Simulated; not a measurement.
## YP in the zincblende structure

Method: PBEsol, scalar-relativistic; no spin polarisation; PAW, 420 eV, 8×8×8 k-mesh, Gaussian smearing of 0.05 eV; PAW files: the program's generated set soft_2.

```xyz
2
Lattice="0.0000 3.1120 3.1120 3.1120 0.0000 3.1120 3.1120 3.1120 0.0000" Properties=species:S:1:pos:R:3 pbc="T T T"
Y     0.0000    0.0000    0.0000
P     1.5560    1.5560    1.5560
```

This is a trial structure; measured cells of the compound in the Crystallography Open Database are in space group Fm-3m (rock salt).

Cell and atoms are those of this level's equilibrium.

Elastic constants come from the stress of slightly strained cells with relaxed atoms, in GPa, Voigt order xx, yy, zz, yz, xz, xy in the Cartesian frame of the vectors above.

```
62.7 57.1 57.1  0.0  0.0  0.0
57.1 62.7 57.1  0.0  0.0  0.0
57.1 57.1 62.7  0.0  0.0  0.0
 0.0  0.0  0.0 11.3  0.0  0.0
 0.0  0.0  0.0  0.0 11.3  0.0
 0.0  0.0  0.0  0.0  0.0 11.3
```

Question: Is the crystal mechanically stable, and what are its polycrystalline moduli?

Answer: Stable against homogeneous strain: the smallest eigenvalue of the tensor is 5.6 GPa. Hill averages: K = 59 GPa, G = 6.5 GPa, E = 18.8 GPa, ν = 0.45.

For a cubic crystal three numbers say it all: C11 = 62.7, C12 = 57.1, C44 = 11.3 GPa. K = (C11 + 2C12)/3 = 59.0 GPa. The two shear moduli are C44 and C′ = (C11 − C12)/2 = 2.8 GPa, so Zener's ratio C44/C′ is 4.08: the crystal is stiffest along ⟨111⟩ and softest along ⟨100⟩. The Cauchy pressure C12 − C44 is 46 GPa; pair forces would make it zero if every atom sat on a centre of inversion, which isn't so here, so internal relaxation also enters.

The equation of state, an independent route, gives B0 = 59 GPa, against 59 GPa here.

It took roughly 110 core-seconds on a shared host.

